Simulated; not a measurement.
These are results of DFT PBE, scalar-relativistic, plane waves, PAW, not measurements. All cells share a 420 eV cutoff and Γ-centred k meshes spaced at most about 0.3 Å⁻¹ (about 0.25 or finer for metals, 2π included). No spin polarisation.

Each guess is relaxed in cell and atoms at zero pressure, on a coarse mesh first where it starts far from rest and then on a converged one. The steps can't lower the symmetry of the start, but it can rise. Energies are static (0 K, no zero-point motion).

Two unrelaxed guesses for Te₄O:

A.

Space group Pm-3m (No. 221). a = 5.083 Å, b = 5.083 Å, c = 5.083 Å, α = 90.00°, β = 90.00°, γ = 90.00°
```csv
atom,site,symmetry,x,y,z
Te,3c,4/mm.m,0.0000,0.5000,0.5000
Te,1a,m-3m,0.0000,0.0000,0.0000
O,1b,m-3m,0.5000,0.5000,0.5000
```

B.

Space group P-43m (No. 215). a = 5.438 Å, b = 5.438 Å, c = 5.438 Å, α = 90.00°, β = 90.00°, γ = 90.00°
```tsv
atom	site	symmetry	x	y	z
Te	4e	.3m	0.2500	0.2500	0.2500
O	1a	-43m	0.0000	0.0000	0.0000
```

**Question.** Which guess leads to the lower structure, and by how much?

**Answer.** B ends lower, by 137 meV/atom. A: Pm-3m at 26.3 Å³/atom → Pm-3m at 24.2 Å³/atom; B: P-43m at 32.2 Å³/atom → P-43m at 24.7 Å³/atom. Counting Te atoms around O (those within 1.25 times the shortest such distance or 1.15 times the sum of covalent radii; the shortest distance is added where it is long for a bond), the end of A has O 6 from 2.5 Å and the end of B has O 4. End of A. Conventional cell: a = 4.949 Å. Te on a site of symmetry 4/mmm is surrounded by 2 O at 2.47 Å and 12 Te at 3.50 Å; Te on a site of symmetry m-3m is surrounded by 12 Te at 3.50 Å; O has 6 Te at 2.47 Å. End of B. Conventional cell: a = 4.982 Å. Te is surrounded by 1 O at 2.37 Å; around O lie 4 Te at 2.37 Å.

Ends held by symmetry can be saddle points. Neither end is the lowest form computed: that has space group P4/mmm (No. 123) and lies 250 meV/atom below the better end. Even the lowest of the cells shown lies +0.15 eV/atom against the elements. Spin–orbit coupling, which can matter for Te, is left out. Some structure types and database cells were kept out of the candidates from the start, so a known form may be missing.
